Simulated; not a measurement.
## Os, dhcp: geometry optimisation

Level of theory: DFT, PBEsol, plane waves (420 eV) with PAW, scalar-relativistic. The PAW files were generated under PBE, with cores re-solved for the functional.

k-point mesh 13×13×4, Fermi-Dirac smearing 0.1 eV, no spin polarisation. Cell and atoms relax.

Starting structure:

```cif
data_structure
_symmetry_space_group_name_H-M 'P 1'
_symmetry_Int_Tables_number 1
_cell_length_a 2.7047
_cell_length_b 2.7047
_cell_length_c 8.8337
_cell_angle_alpha 90.000
_cell_angle_beta 90.000
_cell_angle_gamma 120.000
_cell_volume 55.97
loop_
_atom_site_label
_atom_site_type_symbol
_atom_site_fract_x
_atom_site_fract_y
_atom_site_fract_z
_atom_site_occupancy
Os1 Os 0.00000 0.00000 0.00000 1
Os2 Os 0.00000 0.00000 0.50000 1
Os3 Os 0.33333 0.66667 0.25000 1
Os4 Os 0.66667 0.33333 0.75000 1
```

Question: The pressure at the start is -1.3 GPa. By how much does the volume change?

Answer: From 13.99 to 13.95 Å³ per atom, -0.3 %. The final cell has a = 2.717 Å, c = 8.725 Å (c/a = 3.211).

Question: How much energy does the relaxation gain?

Answer: 5.2 meV per atom.

Path of the relaxation (the plane waves are chosen anew near the end, which can shift the energy a little):

| step | E − E(final) (meV/atom) | V (Å³/atom) | P (GPa) | max force (eV/Å) |
| --- | --- | --- | --- | --- |
| 0 | 5.25 | 13.991 | -1.33 | 0.000 |
| 1 | 0.00 | 13.961 | -0.39 | 0.000 |
| 2 | -0.03 | 13.941 | 0.20 | 0.000 |
| 3 | -0.03 | 13.948 | 0.00 | 0.000 |
| 4 | 0.00 | 13.948 | 0.00 | 0.000 |

The PBEsol relaxation behind this (4 atoms in its input) needed 14 s on 2 threads (processor not recorded). The program was a development build.
